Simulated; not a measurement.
# VI3 (ReO3 type): equation of state

An exercise on one series of results from a longer session: the logs are not shown, and one member is left open.

Computed with an electronic-structure code (DFT PBE+U (U_eff = 3.2 eV on V 3d), scalar-relativistic, plane waves, PAW, unless a step's input says otherwise).

2 further runs of the same task are left out: 2 that didn't finish. Runs told in other sessions of the task aren't counted.

## The system as given

The structure is cubic, space group Pm-3m (No. 221). Conventional cell: a = 5.733 Å, b = 5.733 Å, c = 5.733 Å, α = 90.00°, β = 90.00°, γ = 90.00°. V (site symmetry m-3m) is surrounded by 6 I at 2.87 Å. Around I (site symmetry 4/mmm) lie 2 V at 2.87 Å.

Coordinates:

```xyz
8
Lattice="5.7329 0.0000 5.7329 0.0000 5.7329 5.7329 0.0000 0.0000 11.4659" Properties=species:S:1:pos:R:3 pbc="T T T"
V     0.0000    0.0000    0.0000
I     2.8665    0.0000   11.4659
I     0.0000    0.0000    2.8665
I     0.0000    2.8665   11.4659
V     0.0000    0.0000    5.7329
I     2.8665    0.0000    5.7329
I     0.0000    0.0000    8.5994
I     0.0000    2.8665    5.7329
```

This cell comes from an earlier session at PBE+U (U_eff = 3.2 eV on V 3d): 47.105 Å³/atom at 0.01 GPa, on a 6×6×3 mesh. The large moments point both ways and cancel.

Volume factors to run: 0.980, 1.020, 0.960, 1.040, 1.070, 1.100, 0.945.

Set-up of the first run:

Contents of input.yaml:

```yaml
crystal:
  lattice:
    - [5.6944573908, 0.0, 5.6944573908]
    - [0.0, 5.6944573908, 5.6944573908]
    - [0.0, 0.0, 11.3889147815]
  atoms:
    - { symbol: V, position: [0.0, 0.0, 0.0], spin: 3.0 }
    - { symbol: I, position: [0.5, 0.0, 0.75] }
    - { symbol: I, position: [0.0, 0.0, 0.25] }
    - { symbol: I, position: [0.0, 0.5, 0.75] }
    - { symbol: V, position: [0.0, 0.0, 0.5], spin: -3.0 }
    - { symbol: I, position: [0.5, 0.0, 0.25] }
    - { symbol: I, position: [0.0, 0.0, 0.75] }
    - { symbol: I, position: [0.0, 0.5, 0.25] }
basis:
  ecutwfc: 420
  ecutrho_ratio: 4
kpoints:
  mp_grid: { grid: [6, 6, 3] }
hamiltonian:
  xc: pbe
  hubbard:
    sites:
      - { species: V, l: d, u_eff: 3.25, starting_ns: start.occupation_matrices }
    ns_hold: { iters: 6 }
scf:
  occupations: { method: gaussian, width: 0.05 }
  lower_state_search: "off"
output:
  forces: true
  stress: true
  eigenvalues: true
  populations: true
magnetization:
  spin_polarized: true
relax:
  f_tol: 0.01
  max_steps: 40
```

The open shells start from the occupation matrices of the run at the neighbouring geometry (file start.occupation_matrices).

Started as:

```
dft run input.yaml --threads 2 --pin off --max-ram 2662MiB --backend cpu --events-out ev --progress --plain --runs-dir out
```

Steps of the session up to this table: At 0.980 of the relaxed volume; At 1.020 of the relaxed volume; Scaling the volume by 0.960; At 1.040 of the relaxed volume; Scaling the volume by 1.070; At 1.100 of the relaxed volume; At 0.945 of the relaxed volume.

One table of the session follows, with a row left open; its other results are not shown here.

It belongs to the step «The fit». 

| volume (Å³/atom) | energy (meV/atom) | pressure (GPa) | moment of atom 1 (μB) |
| --- | --- | --- | --- |
| 44.515 | 9.32 | 1.18 | 2.68 |
| 45.221 | 4.86 | 0.83 | 2.70 |
| 46.163 | 1.21 | 0.40 | 2.71 |
| 47.105 | 0.00 | 0.01 | 2.73 |
| 48.048 | 0.99 | -0.34 | 2.74 |
| 48.990 | ? | ? | ? |
| 50.403 | 11.59 | -1.06 | 2.77 |
| 51.816 | 22.55 | -1.40 | 2.79 |

**Question.** Estimate the row for volume (Å³/atom) = 48.990.

Worked estimate for «energy (meV/atom)». A straight line through the neighbours (48.048, 0.99) and (50.403, 11.59) gives 0.99 + (11.59 − 0.99) × (48.990 − 48.048) / (50.403 − 48.048) = 5.23; a parabola fitted to 4 rows on both sides gives 4.04.

The run gave: energy (meV/atom): 3.95; pressure (GPa): -0.65; moment of atom 1 (μB): 2.76. In «energy (meV/atom)» the line misses by +1.28 and the parabola by +0.09.

Limits of these values: Warnings in the runs' records: filled band counts differ across k points, stress scf threshold loose, xc potential rough in thin density, stability check not made.

Time and hardware: 8 of the runs behind this (inputs of 8 atoms) took 28 s to 5.1 min of wall time each (median 32 s), on 2 threads of Arm Neoverse V2. The hosts were shared, so the times are rough. The program was a development build.
